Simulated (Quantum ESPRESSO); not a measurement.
# HfGe (Pm-3m) in Quantum ESPRESSO: notebook, part 2 of 2

Quantum ESPRESSO 7.5.

## Step 3: Phonons, RPBE

pw.in

```
&CONTROL
  calculation = 'scf'
  prefix = 'pwscf'
  outdir = './tmp'
  pseudo_dir = './pseudo'
  tprnfor = .true.
  tstress = .true.
  disk_io = 'low'
/
&SYSTEM
  ibrav = 0
  nat = 2
  ntyp = 2
  ecutwfc = 45
  ecutrho = 360
  nbnd = 20
  input_dft = 'rpbe'
  occupations = 'smearing'
  smearing = 'mv'
  degauss = 0.01469973
/
&ELECTRONS
  conv_thr = 4d-10
  electron_maxstep = 120
  mixing_beta = 0.5
/
ATOMIC_SPECIES
Hf   178.4900 hf_pbe_v1.uspp.F.UPF
Ge    72.6300 ge_pbe_v1.4.uspp.F.UPF
CELL_PARAMETERS angstrom
   3.5957693100    0.0000000000    0.0000000000
   0.0000000000    3.5957693100    0.0000000000
   0.0000000000    0.0000000000    3.5957693100
ATOMIC_POSITIONS crystal
Hf     0.0000000000    0.0000000000    0.0000000000
Ge     0.5000000000    0.5000000000    0.5000000000
K_POINTS automatic
5 5 5 0 0 0
```

relax.in

```
&CONTROL
  calculation = 'vc-relax'
  prefix = 'pwscf'
  outdir = './tmp'
  pseudo_dir = './pseudo'
  tprnfor = .true.
  tstress = .true.
  disk_io = 'low'
  nstep = 40
  forc_conv_thr = 0.0001
  etot_conv_thr = 1d-06
/
&SYSTEM
  ibrav = 0
  nat = 2
  ntyp = 2
  ecutwfc = 45
  ecutrho = 360
  nbnd = 20
  input_dft = 'rpbe'
  occupations = 'smearing'
  smearing = 'mv'
  degauss = 0.01469973
/
&ELECTRONS
  conv_thr = 4d-10
  electron_maxstep = 120
  mixing_beta = 0.5
/
&IONS
  ion_dynamics = 'bfgs'
/
&CELL
  cell_dynamics = 'bfgs'
  press = 0
  press_conv_thr = 0.2
/
ATOMIC_SPECIES
Hf   178.4900 hf_pbe_v1.uspp.F.UPF
Ge    72.6300 ge_pbe_v1.4.uspp.F.UPF
CELL_PARAMETERS angstrom
   3.5957693100    0.0000000000    0.0000000000
   0.0000000000    3.5957693100    0.0000000000
   0.0000000000    0.0000000000    3.5957693100
ATOMIC_POSITIONS crystal
Hf     0.0000000000    0.0000000000    0.0000000000
Ge     0.5000000000    0.5000000000    0.5000000000
K_POINTS automatic
5 5 5 0 0 0
```

scf2.in

```
&CONTROL
  calculation = 'scf'
  prefix = 'pwscf'
  outdir = './tmp'
  pseudo_dir = './pseudo'
  tprnfor = .true.
  tstress = .true.
  disk_io = 'low'
/
&SYSTEM
  ibrav = 0
  nat = 2
  ntyp = 2
  ecutwfc = 45
  ecutrho = 360
  nbnd = 20
  input_dft = 'rpbe'
  occupations = 'smearing'
  smearing = 'mv'
  degauss = 0.01469973
/
&ELECTRONS
  conv_thr = 1d-13
  electron_maxstep = 120
  mixing_beta = 0.5
  startingpot = 'file'
  startingwfc = 'file'
/
ATOMIC_SPECIES
Hf   178.4900 hf_pbe_v1.uspp.F.UPF
Ge    72.6300 ge_pbe_v1.4.uspp.F.UPF
CELL_PARAMETERS angstrom
   3.3793048244    0.0000000000    0.0000000000
   0.0000000000    3.3793048244    0.0000000000
   0.0000000000    0.0000000000    3.3793048244
ATOMIC_POSITIONS crystal
Hf     0.0000000000    0.0000000000    0.0000000000
Ge     0.5000000000    0.5000000000    0.5000000000
K_POINTS automatic
5 5 5 0 0 0
```

ph.in

```
phonons of HfGe
&INPUTPH
  prefix = 'pwscf'
  outdir = './tmp'
  tr2_ph = 1d-18
  fildyn = 'dyn'
  niter_ph = 90
  alpha_mix(1) = 0.4
/
0.0000000000 0.0000000000 0.0000000000
```

dynmat.in

```
&INPUT
  fildyn = 'dyn'
  asr = 'crystal'
  filout = 'dynmat.disp'
  fileig = 'dynmat.eig'
/
```

Potentials or basis: GBRV 1.5 PBE.

On the command line:

```console
> OMP_NUM_THREADS=1 pw.x -in pw.in > pw.out
> OMP_NUM_THREADS=1 pw.x -in relax.in > relax.out
> OMP_NUM_THREADS=1 pw.x -in scf2.in > scf2.out
> OMP_NUM_THREADS=1 ph.x -in ph.in > ph.out
> OMP_NUM_THREADS=1 dynmat.x -in dynmat.in > dynmat.out
```

pw.out:

```text
This program is part of the open-source Quantum ESPRESSO suite
     for quantum simulation of materials; please cite
         "P. Giannozzi et al., J. Phys.:Condens. Matter 21 395502 (2009);
         "P. Giannozzi et al., J. Phys.:Condens. Matter 29 465901 (2017);
         "P. Giannozzi et al., J. Chem. Phys. 152 154105 (2020);
     in publications or presentations arising from this work. More details at

     IMPORTANT: XC functional enforced from input :
     Exchange-correlation= RPBE
                           (   1   4  44   4   0   0   0)
     Any further DFT definition will be discarded
     Please, verify this is what you really want

     Message from routine setup:
     using ibrav=0 with symmetry is DISCOURAGED, use correct ibrav instead

     G-vector sticks info
     --------------------
     sticks:   dense  smooth     PW     G-vecs:    dense   smooth      PW
     Sum        1321     665    193                36257    12893    2103

     Using Slab Decomposition

     bravais-lattice index     =            0
     lattice parameter (alat)  =       6.7950  a.u.
     unit-cell volume          =     313.7416 (a.u.)^3
     number of atoms/cell      =            2
     number of atomic types    =            2
     number of electrons       =        26.00
     number of Kohn-Sham states=           20
     kinetic-energy cutoff     =      45.0000  Ry
     charge density cutoff     =     360.0000  Ry
     scf convergence threshold =      4.0E-10
     mixing beta               =       0.5000
     number of iterations used =            8  plain     mixing
     Exchange-correlation= RPBE
                           (   1   4  44   4   0   0   0)

     celldm(1)=   6.795019  celldm(2)=   0.000000  celldm(3)=   0.000000
     celldm(4)=   0.000000  celldm(5)=   0.000000  celldm(6)=   0.000000

     crystal axes: (cart. coord. in units of alat)
               a(1) = (   1.000000   0.000000   0.000000 )
               a(2) = (   0.000000   1.000000   0.000000 )
               a(3) = (   0.000000   0.000000   1.000000 )

     reciprocal axes: (cart. coord. in units 2 pi/alat)
               b(1) = (  1.000000  0.000000  0.000000 )
               b(2) = (  0.000000  1.000000  0.000000 )
               b(3) = (  0.000000  0.000000  1.000000 )

     PseudoPot. # 1 for Hf read from file:
     hf_pbe_v1.uspp.F.UPF
     Pseudo is Ultrasoft + core correction, Zval = 12.0
     Generated by new atomic code, or converted to UPF format
[... 28 lines left out ...]
     Hf               12.00   178.49000     Hf( 1.00)
     Ge               14.00    72.63000     Ge( 1.00)

     48 Sym. Ops., with inversion, found

   Cartesian axes

     site n.     atom                  positions (alat units)
         1        Hf     tau(   1) = (   0.0000000   0.0000000   0.0000000  )
         2        Ge     tau(   2) = (   0.5000000   0.5000000   0.5000000  )

     number of k points=    10  Marzari-Vanderbilt smearing, width (Ry)=  0.0147
                       cart. coord. in units 2pi/alat
        k(    1) = (   0.0000000   0.0000000   0.0000000), wk =   0.0160000
        k(    2) = (   0.0000000   0.0000000   0.2000000), wk =   0.0960000
        k(    3) = (   0.0000000   0.0000000   0.4000000), wk =   0.0960000
        k(    4) = (   0.0000000   0.2000000   0.2000000), wk =   0.1920000
        k(    5) = (   0.0000000   0.2000000   0.4000000), wk =   0.3840000
        k(    6) = (   0.0000000   0.4000000   0.4000000), wk =   0.1920000
        k(    7) = (   0.2000000   0.2000000   0.2000000), wk =   0.1280000
        k(    8) = (   0.2000000   0.2000000   0.4000000), wk =   0.3840000
        k(    9) = (   0.2000000   0.4000000   0.4000000), wk =   0.3840000
        k(   10) = (   0.4000000   0.4000000   0.4000000), wk =   0.1280000

     Dense  grid:    36257 G-vectors     FFT dimensions: (  45,  45,  45)

     Smooth grid:    12893 G-vectors     FFT dimensions: (  30,  30,  30)

     Check: negative core charge=   -0.000002

     Initial potential from superposition of free atoms

     starting charge      23.9991, renormalised to      26.0000

     negative rho (up, down):  1.166E-01 0.000E+00
     Starting wfcs are   22 randomized atomic wfcs

     Self-consistent Calculation

     iteration #  1     ecut=    45.00 Ry     beta= 0.50
     Davidson diagonalization with overlap
     ethr =  1.00E-02,  avg # of iterations =  3.1

     negative rho (up, down):  1.112E-01 0.000E+00
[... 76 lines left out ...]
     iteration # 10     ecut=    45.00 Ry     beta= 0.50
     Davidson diagonalization with overlap
     ethr =  7.01E-12,  avg # of iterations =  2.7

     negative rho (up, down):  1.133E-01 0.000E+00

     End of self-consistent calculation

          k = 0.0000 0.0000 0.0000 (  1575 PWs)   bands (ev):

   -51.5984 -20.0731 -20.0731 -20.0731 -12.8454 -12.8454 -12.8400 -12.8400
   -12.8400   1.0685  10.3102  10.3102  12.7914  12.7914  12.7914  14.1631
    14.1631  14.1631  14.2055  21.3107
[... 51 lines left out ...]
   -51.5898 -20.1547 -20.1541 -20.1541 -12.8471 -12.8456 -12.8456 -12.8224
   -12.8224   4.5837   8.1669   8.1669   9.0093  12.5814  13.3142  13.3142
    16.3454  16.3454  17.3006  18.4763

     the Fermi energy is    11.4120 ev

!    total energy              =    -372.82465369 Ry
     estimated scf accuracy    <          8.0E-11 Ry
     smearing contrib. (-TS)   =      -0.00141795 Ry
     internal energy E=F+TS    =    -372.82323573 Ry

     The total energy is F=E-TS. E is the sum of the following terms:
     one-electron contribution =    -148.52120611 Ry
     hartree contribution      =      91.34449562 Ry
     xc contribution           =    -134.02354640 Ry
     ewald contribution        =    -181.62297884 Ry

     convergence has been achieved in  10 iterations

     negative rho (up, down):  1.133E-01 0.000E+00

     Forces acting on atoms (cartesian axes, Ry/au):

     atom    1 type  1   force =     0.00000000    0.00000000    0.00000000
     atom    2 type  2   force =     0.00000000    0.00000000    0.00000000

     Total force =     0.000000     Total SCF correction =     0.000000

     Computing stress (Cartesian axis) and pressure

     negative rho (up, down):  1.133E-01 0.000E+00
          total   stress  (Ry/bohr**3)                   (kbar)     P=     -138.71
  -0.00094290   0.00000000   0.00000000         -138.71        0.00        0.00
   0.00000000  -0.00094290   0.00000000            0.00     -138.71        0.00
   0.00000000   0.00000000  -0.00094290            0.00        0.00     -138.71

=------------------------------------------------------------------------------=
   JOB DONE.
=------------------------------------------------------------------------------=
```

relax.out:

```text
This program is part of the open-source Quantum ESPRESSO suite
     for quantum simulation of materials; please cite
         "P. Giannozzi et al., J. Phys.:Condens. Matter 21 395502 (2009);
         "P. Giannozzi et al., J. Phys.:Condens. Matter 29 465901 (2017);
         "P. Giannozzi et al., J. Chem. Phys. 152 154105 (2020);
[... 1360 lines left out ...]
   0.00000000  -0.00000697   0.00000000            0.00       -1.03        0.00
   0.00000000   0.00000000  -0.00000697            0.00        0.00       -1.03

=------------------------------------------------------------------------------=
   JOB DONE.
=------------------------------------------------------------------------------=
```

It took 3.5 min on 1 thread of Arm Neoverse V1, shared host; peak memory 0.29 GiB.

What came out:

| Property | Result |
| --- | --- |
| Free energy | -5072.9373 eV |
| Relaxed volume | 19.30 Å³/atom |
| Relaxed cell | a = 3.379 Å, b = 3.379 Å, c = 3.379 Å, α = 90.00°, β = 90.00°, γ = 90.00° |
| Space group after relaxing (to 0.05 Å) | Pm-3m (No. 221) |
| Pressure after relaxing | -0.1 GPa |
| Band gap on the k mesh | none (metal or under the smearing width) |
| Highest phonon frequency at Γ | 131 cm⁻¹ |

Step by step:
| step | energy change (eV) | largest force (eV/Å) | pressure (GPa) | volume (Å³) |
| --- | --- | --- | --- | --- |
| 1 | 0.0000 | 0.0000 | -13.87 | 46.49 |
| 2 | -0.2428 | 0.0000 | -10.05 | 43.28 |
| 3 | -0.4062 | 0.0000 | -0.46 | 38.75 |
| 4 | -0.4064 | 0.0000 | 0.10 | 38.55 |
| 5 | -0.4064 | 0.0000 | 0.00 | 38.59 |

Final structure:
```xyz
2
Lattice="3.3793 0.0000 0.0000 0.0000 3.3793 0.0000 0.0000 0.0000 3.3793" Properties=species:S:1:pos:R:3 pbc="T T T"
Hf    0.0000    0.0000    0.0000
Ge    1.6897    1.6897    1.6897
```

Levels at points of the mesh, in eV from the Fermi level:
| k point | band 11 | band 12 | band 13 | band 14 | band 15 | band 16 |
| --- | --- | --- | --- | --- | --- | --- |
| (0.00, 0.00, 0.00) | -1.47 | -1.47 | 1.76 | 1.76 | 1.76 | 3.48 |

Phonon frequencies in cm⁻¹ (negative: imaginary):
```tsv
q point	frequencies
(0.000, 0.000, 0.000)	9 9 9 131 131 131
```

Optical modes at Γ, degenerate ones joined:
```
cm⁻¹  components  symmetry  active in
 131           3       T1u         IR
```

Caveat: the k mesh is coarse; the mesh is thin for the phonons of a metal; the potentials were made for another functional, which shifts forces and pressure; the volume moved by over 15 % at a fixed basis, so the end points are rough. Spin-orbit coupling is left out, which matters for the levels of Hf.
